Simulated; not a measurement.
Input

```yaml
crystal:
  lattice:
    - [3.0519306036, 0.0, 0.0]
    - [0.0, 3.0519306036, 0.0]
    - [0.0, 0.0, 3.0519306036]
  atoms:
    - { symbol: Sn, position: [0.0, 0.0, 0.0] }
hamiltonian:
  xc: r2scan
  pseudopotentials:
    kind: paw_fr
    paw:
      Sn: "pseudopotentials/Sn.paw"
basis:
  ecutwfc: 500
  fft_grid_basis: typed
kpoints:
  mp_grid: { grid: [10, 10, 10], shift: [0, 0, 0] }
magnetization:
  noncollinear: true
  spin_orbit: true
scf:
  occupations: { method: fermi_dirac, width: 0.1 }
```

and its output:

```
Engine: dft, x86_64-unknown-linux-gnu
Pseudopotentials: kind: paw_fr
Pseudopotential: Sn, paw_fr, valence charge 14, recommended cutoff 500 eV (meta_gga) 
Functional definition: r2SCAN
  parameter k0 = 0.174
  parameter k1 = 0.065
  parameter a1 = 4.9479
  exchange = r2scan_x(k0 = k0, k1 = k1, a1 = a1)
  correlation = r2scan_c
non-collinear run that drives no moment, with spin-orbit: no starting moment large enough to seed its density (crystal.atoms[].spin), no starting occupations that ask for one, no magnetisation constraint and no magnetic field, so the semilocal B_xc is pinned to zero
Crystal: 1 atoms, lattice volume = 28.427 Å³
Basis set: ecut = 500 eV, 739 PW (Γ), exchange–correlation on 96×96×96 points (64 copies of the dense FFT grid, shifted against one another)
Bands: 22, of which v1, the nominal top of the filled ones, is band 14 counted from 1 (13 counted from 0)
Symmetry: 48 space group operations + 48 with time reversal
Magnetic group: BNS 221.93 (UNI 1595), of the structure as read, at distance tolerance 3.1e-5 Å
k-points: 56 of 1000
Projection manifold: j_resolved (fully-relativistic pseudo-atomic orbitals)
Non-local potential: Sn, projectors of the file, l = 0: 2, l = 1: 4, l = 2: 4, l = 3: 4
PAW form: soft (Blöchl's): semilocal exchange-correlation on the pseudo side does not see the compensation charge
PAW frozen core: Sn, regenerated for the run's functional (the file was generated under x = pbe(κ = 0.804, μ = 0.2195149727645171), c = pbe(β = 0.06672455060314922))
PAW one-centre angular grid: Sn, 590 points (default); XC on 273 of its mesh's 2787 points in the sphere
Initial density: superposition of atomic densities (chi_scale 0.1, normalization cell)
Initial wavefunctions: pseudopotential atomic-orbital guess
Functional: x = r2scan, c = r2scan; τ floored in thin density (d = 2e-4 eV/Å³)
iter 1 solved again at ethr=2.85e-4 eV; its pass at ethr=3.10e-3 eV (dr2=3.99e-2 eV) is discarded
SCF iter   1: F=—  HF=-6028.289967 eV  |F-HF|=—  |Δ(HF+E_count)|=         —  Δρ=1.53e-2  dr2=4.15e-2  dr2_τ=2.58e-4  dr2_m=0.00e0 (ungated)  ethr=2.85e-4  |M|=0.00e0 ∫|m|=0.00e0 μB  |m|>n=0.0e0 m-floor=0.0e0 τ_xc=0.0e0  β_m=0.30  ⟨swp⟩=1.4  Hψ=4802  notcnv=0
SCF iter   2: F=—  HF=-6028.317285 eV  |F-HF|=—  |Δ(HF+E_count)|=   2.73e-2  Δρ=1.27e-2  dr2=2.74e-2  dr2_τ=1.31e-4  dr2_m=0.00e0 (ungated)  ethr=2.85e-4  |M|=0.00e0 ∫|m|=0.00e0 μB  |m|>n=0.0e0 m-floor=0.0e0 τ_xc=0.0e0  β_m=0.65  ⟨swp⟩=2.0  Hψ=816  notcnv=0
SCF iter   3: F=—  HF=-6028.332433 eV  |F-HF|=—  |Δ(HF+E_count)|=   1.51e-2  Δρ=1.18e-3  dr2=4.22e-4  dr2_τ=6.02e-6  dr2_m=0.00e0 (ungated)  ethr=1.95e-4  |M|=0.00e0 ∫|m|=0.00e0 μB  |m|>n=0.0e0 m-floor=0.0e0 τ_xc=0.0e0  β_m=0.66  ⟨swp⟩=2.8  Hψ=1185  notcnv=0
SCF iter   4: F=—  HF=-6028.332535 eV  |F-HF|=—  |Δ(HF+E_count)|=   1.02e-4  Δρ=2.83e-4  dr2=1.39e-5  dr2_τ=9.66e-8  dr2_m=0.00e0 (ungated)  ethr=3.02e-6  |M|=0.00e0 ∫|m|=0.00e0 μB  |m|>n=0.0e0 m-floor=0.0e0 τ_xc=0.0e0  β_m=0.76  ⟨swp⟩=2.3  Hψ=956  notcnv=0
SCF iter   5: F=—  HF=-6028.332548 eV  |F-HF|=—  |Δ(HF+E_count)|=   1.30e-5  Δρ=9.64e-5  dr2=1.70e-6  dr2_τ=5.41e-9  dr2_m=0.00e0 (ungated)  ethr=9.93e-8  |M|=0.00e0 ∫|m|=0.00e0 μB  |m|>n=0.0e0 m-floor=0.0e0 τ_xc=0.0e0  β_m=0.80  ⟨swp⟩=2.1  Hψ=993  notcnv=0
SCF iter   6: F=-6028.332550 eV  HF=-6028.332550 eV  |F-HF|=3.77e-8  |Δ(HF+E_count)|=   1.72e-6  Δρ=1.21e-5  dr2=2.46e-8  dr2_τ=1.05e-10  dr2_m=0.00e0 (ungated)  ethr=7.14e-10  |M|=0.00e0 ∫|m|=0.00e0 μB  |m|>n=0.0e0 m-floor=0.0e0 τ_xc=0.0e0  ⟨swp⟩=1.3  Hψ=1590  notcnv=0
SCF 1 converged in 6 iterations: F = -6028.332550 eV  dr2 = 2.46e-8
SCF converged after 6 iterations
Magnetization: |M| = 0.0000 μB,  M = (+0.0000, +0.0000, +0.0000) μB
Absolute magnetization: 0.0000 μB (∫|m|)
  site 0: m = (+0.0000, +0.0000, +0.0000) μB, |m| = 0.0000 μB  (R = 1.26 Å)
Free energy (F): -6028.332550 eV
Harris-Foulkes:  -6028.332550 eV  (|F-HF|=3.77e-8)
Internal energy: -6028.321761 eV  (E = F + TS)
E sigma→0 (E₀):  -6028.327155 eV
Entropy (-TS):   -0.010789 eV (-10.789 meV/atom)
Fermi energy:    9.825668 eV
--- Per-component energies (eV) ---
  E_band       = -100.719838
  E_kinetic    = 186.432734
  E_local      = -901.240501  (includes V_loc(G=0)·N_el)
  E_nonlocal   = -32.590718
  E_hartree    = 554.315450
  E_xc         = -374.822105
  E_vxc        = -104.447294  (∫ρ·V_xc dr)
  E_paw        = -4149.240242  (= ΣΔE_a)
  E_vpaw       = -364.173405  (= ΣTr[D̂ρ^β])
  E_aug_tail   = -0.000000  (compensation charges beyond the density's cutoff)
  E_vtau       = 6.668775  (kinetic-family band-sum trace: ∫τ·v_τ [+ j·A + Jᵃ·Aᵃ] dr)
  E_ewald      = -1311.922238
  E_core_change = 0.745859  (= ΣΔE_core)
  E_smearing   = -0.010789  (= −TS)
  E_closure    = -0.000000  (closes the sum)
  Σ components = -6028.332550   (vs F -6028.332550, Δ=0.00e0)
```

Command:

```sh
dft run input.yaml --threads 1 --pin off --max-ram 3584MiB --backend cpu --events-out ev --progress --plain --runs-dir out
```

On 1 thread of Intel(R) Xeon(R) Platinum 8259CL CPU @ 2.50GHz (Skylake/Cascade Lake) (shared host) this took about 15 s of wall time and 15 s of CPU time.
